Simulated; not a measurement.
Input

```yaml
crystal:
  lattice:
    - [4.4250112711, 0.0, 0.0]
    - [-2.2125056355, 3.8321721728, 0.0]
    - [0.0, 0.0, 7.2289719546]
  atoms:
    - { symbol: Sr, position: [0.3333333333, 0.6666666667, 0.25] }
    - { symbol: Sr, position: [0.6666666667, 0.3333333333, 0.75] }
hamiltonian:
  xc: blyp
  pseudopotentials:
    kind: paw
    paw:
      Sr: "pseudopotentials/Sr.paw"
basis:
  ecutwfc: 420
  fft_grid_basis: typed
kpoints:
  mp_grid: { grid: [10, 10, 5], shift: [0, 0, 0] }
magnetization:
  spin_polarized: false
scf:
  occupations: { method: fermi_dirac, width: 0.1 }
  lower_state_search: "off"
output:
  stress: true
  write_density: true
  write_potential: true
  elf: true
  volumetric_format: npy
```

and its output:

```
Engine: dft, aarch64-unknown-linux-gnu
Pseudopotentials: kind: paw
Pseudopotential: Sr, paw, valence charge 10, recommended cutoff 420 eV (normal) 
Functional definition: BLYP
  parameter beta = 0.0042
  parameter a = 0.04918
  parameter b = 0.132
  parameter c = 0.2533
  parameter d = 0.349
  exchange = b88_x(beta = beta)
  correlation = lyp_c(a = a, b = b, c = c, d = d)
Crystal: 2 atoms, lattice volume = 122.585 Å³
Basis set: ecut = 420 eV, 2383 PW (Γ), exchange–correlation on 60×60×100 points (8 copies of the dense FFT grid, shifted against one another)
Bands: 14, of which v1, the nominal top of the filled ones, is band 10 counted from 1 (9 counted from 0)
Symmetry: 24 space group operations
Space group: P63/mmc (ITA 194), of the structure as read, at distance tolerance 5.0e-5 Å
k-points: 42 of 500
Non-local potential: Sr, projectors of the file, l = 0: 3, l = 1: 2, l = 2: 2
PAW form: soft (Blöchl's): semilocal exchange-correlation on the pseudo side does not see the compensation charge
PAW frozen core: Sr, regenerated for the run's functional, and the local potential with it (the file was generated under x = pbe(κ = 0.804, μ = 0.2195149727645171), c = pbe(β = 0.06672455060314922))
PAW one-centre angular grid: Sr, 110 points (default); XC on 64 Gauss nodes
Initial density: superposition of atomic densities (neutral atoms: chi_scale 0, normalization atom), corrected by the library's trained network
Initial wavefunctions: pseudopotential atomic-orbital guess
Functional: x = b88, c = lyp
SCF iter   1: F=—  HF=-7113.223401 eV  |F-HF|=—  |Δ(HF+E_count)|=         —  Δρ=2.54e-3  dr2=5.58e-3  ethr=1.77e-3  ⟨swp⟩=9.1  Hψ=9935  notcnv=0
automatic band count: the SCF goes on with 18 bands, as 14 were too few: the levels above may hold too much charge
SCF iter   2: F=—  HF=-7113.224918 eV  |F-HF|=—  |Δ(HF+E_count)|=   1.52e-3  Δρ=1.44e-3  dr2=2.87e-3  ethr=2.79e-5  ⟨swp⟩=2.1  Hψ=1345  notcnv=0
SCF iter   3: F=—  HF=-7113.226169 eV  |F-HF|=—  |Δ(HF+E_count)|=   1.25e-3  Δρ=3.22e-4  dr2=2.51e-4  ethr=1.43e-5  ⟨swp⟩=3.0  Hψ=1143  notcnv=0
SCF iter   4: F=—  HF=-7113.226343 eV  |F-HF|=—  |Δ(HF+E_count)|=   1.74e-4  Δρ=1.09e-4  dr2=2.67e-5  ethr=1.25e-6  ⟨swp⟩=2.4  Hψ=1031  notcnv=0
SCF iter   5: F=—  HF=-7113.226359 eV  |F-HF|=—  |Δ(HF+E_count)|=   1.54e-5  Δρ=3.54e-5  dr2=3.70e-6  ethr=1.33e-7  ⟨swp⟩=2.9  Hψ=1231  notcnv=0
SCF iter   6: F=—  HF=-7113.226361 eV  |F-HF|=—  |Δ(HF+E_count)|=   2.59e-6  Δρ=1.44e-5  dr2=5.45e-7  ethr=1.85e-8  ⟨swp⟩=2.0  Hψ=903  notcnv=0
SCF iter   7: F=-7113.226362 eV  HF=-7113.226361 eV  |F-HF|=3.64e-8  |Δ(HF+E_count)|=   2.56e-7  Δρ=4.19e-6  dr2=2.25e-8  ethr=5.00e-10  ⟨swp⟩=11.9  Hψ=5838  notcnv=0
SCF 1 converged in 7 iterations: F = -7113.226362 eV  dr2 = 2.25e-8
SCF converged after 7 iterations
Free energy (F): -7113.226362 eV
Harris-Foulkes:  -7113.226361 eV  (|F-HF|=3.64e-8)
Internal energy: -7113.131004 eV  (E = F + TS)
E sigma→0 (E₀):  -7113.178683 eV
Entropy (-TS):   -0.095358 eV (-47.679 meV/atom)
Fermi energy:    4.808556 eV
--- Per-component energies (eV) ---
  E_band       = -283.081707
  E_kinetic    = 481.114079
  E_local      = -1604.440639  (includes V_loc(G=0)·N_el)
  E_nonlocal   = 408.167501
  E_hartree    = 412.809457
  E_xc         = -337.527372
  E_vxc        = -310.765581  (∫ρ·V_xc dr)
  E_paw        = -5418.598472  (= ΣΔE_a)
  E_vpaw       = -82.779526  (= ΣTr[D̂ρ^β])
  E_aug_tail   = -0.000003  (compensation charges beyond the density's cutoff)
  E_ewald      = -1054.805281
  E_core_change = 0.149726  (= ΣΔE_core)
  E_smearing   = -0.095358  (= −TS)
  E_closure    = 0.000000  (closes the sum)
  Σ components = -7113.226362   (vs F -7113.226362, Δ=0.00e0)
--- Stress (GPa, compression-positive) ---
       -0.703453      -0.000000      -0.000000
       -0.000000      -0.703453       0.000000
       -0.000000       0.000000      -0.705771
  P = ⅓ Tr σ = -0.7042 GPa (-7.042 kbar)
--- Band table (eV; the first three rows and the last of 42) ---
  k-point 0: bands = ["-32.1347", "-32.1265", "-14.1615", "-14.0502", "-14.0502", "-14.0315", "-14.0315", "-14.0301", "1.3461", "3.6898", "4.8723", "6.8472", "6.8537", "6.8537", "7.1927", "7.1927", "7.6295", "7.6295"]
  k-point 1: bands = ["-32.1339", "-32.1273", "-14.1492", "-14.0484", "-14.0484", "-14.0429", "-14.0333", "-14.0333", "1.4919", "3.2655", "5.1879", "6.6729", "6.8107", "6.8107", "7.0921", "7.0921", "7.8253", "7.8253"]
  k-point 2: bands = ["-32.1319", "-32.1294", "-14.1168", "-14.0762", "-14.0437", "-14.0437", "-14.0380", "-14.0380", "1.9115", "2.5462", "5.7085", "6.2381", "6.8033", "6.8033", "6.9120", "6.9120", "8.2380", "8.2380"]
  k-point 41: bands = ["-32.1248", "-32.1244", "-14.1379", "-14.1369", "-14.1109", "-14.1007", "-14.0598", "-14.0559", "4.4789", "4.7754", "5.0561", "5.1709", "5.3625", "5.5241", "7.0594", "7.5761", "8.4487", "8.4795"]
```

Cost: the BLYP equation of state behind this (2 atoms in its input) took 3.3 s of wall time on 2 threads of Arm Neoverse V2. The host was shared, and the program was a development build.
